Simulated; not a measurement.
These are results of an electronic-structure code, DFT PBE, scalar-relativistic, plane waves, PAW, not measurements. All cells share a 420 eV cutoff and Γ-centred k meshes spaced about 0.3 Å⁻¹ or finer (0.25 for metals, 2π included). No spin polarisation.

Relaxed structures of Sn2HgBN3, with energies over the first row. Coordination counts N atoms around B, Hg and Sn (those within 1.25 times the shortest such distance or 1.15 times the sum of covalent radii; a plus sign parts nearer from farther groups; the shortest distance is added where it is long for a bond).

```json
{"#": "1", "form": "Amm2", "sites": "Sn 4e; B 2a; Hg 2a; N 2a, 4d", "V (Å³/atom)": "14.6", "coordination": "Sn 2+2, Hg 2, B 3", "ΔE (meV/atom)": "0"}
{"#": "2", "form": "P-62m", "sites": "Sn 2d; B 1b; Hg 1a; N 3g", "V (Å³/atom)": "31.8", "coordination": "Sn 3, Hg 6 from 4.2 Å, B 3", "ΔE (meV/atom)": "88"}
```

A further structure, relaxed alike:

```
CELL_PARAMETERS angstrom
5.39281 0.00000 0.00000
-2.69640 4.67031 0.00000
0.00000 0.00000 7.91356
ATOMIC_POSITIONS crystal
Sn 0.33333 0.66667 0.47608
Sn 0.66667 0.33333 0.47608
B 0.00000 0.00000 0.38833
Hg 0.00000 0.00000 0.91546
N 0.27174 0.00000 0.38491
N 0.00000 0.27174 0.38491
N 0.72826 0.72826 0.38491
```

Q: Place it among the others.

A: It is the lowest, 53 meV/atom below row 1, with space group P31m (No. 157) and 28.5 Å³/atom. The shortest distance is 1.47 Å (B–N) in this cell and 1.49 Å (B–N) in row 1. Sn has 3 N at 2.11 Å, 3 Sn at 3.11 Å, 3 B at 3.19 Å, 3 N at 3.52 Å, 3 N at 4.50 Å and 3 Hg at 4.67 Å; B is surrounded by 3 N at 1.47 Å, 6 Sn at 3.19 Å, 1 Hg at 3.74 Å, 3 N at 3.93 Å and 1 Hg at 4.17 Å; around Hg lie 1 B at 3.74 Å, 3 N at 3.99 Å, 1 B at 4.17 Å, 3 N at 4.45 Å and 6 Sn at 4.67 Å (long contacts); N is surrounded by 1 B at 1.47 Å, 2 Sn at 2.11 Å, 2 N at 2.54 Å, 4 N at 3.44 Å, 2 Sn at 3.52 Å, 1 B at 3.93 Å, 1 Hg at 3.99 Å and 1 Hg at 4.45 Å.

Even the lowest cell shown lies +0.21 eV/atom against the elements' standard structures at this level. No dispersion correction is applied, so the spacing and binding between layers, chains or molecules are poorly described (P31m, P-62m), and this can change margins and order among such cells. Spin–orbit coupling, which can matter for Hg, is left out. With atoms moved at random, the further cell (by 291 meV/atom) fell into a lower structure. Row 1 and row 2 had no clear such test and can be saddle points. Some structure types and database cells were kept out of the candidates from the start, so a known form may be missing.

Wall time of the runs, where recorded: PBE cell relaxation (3 runs, 7 atoms), 35 s to 5.5 min each on one thread; PBE phonon run, 8.5 min on 3 threads. They ran on Arm Neoverse V1. Launch command of the longest: `dft run input.yaml --threads 3 --pin off --max-ram 7680MiB --backend cpu --events-out ev --progress --plain --runs-dir out`. The times give a sense of scale, and aren't a controlled comparison. The hosts were shared, so the times are rough. The program was a development build.
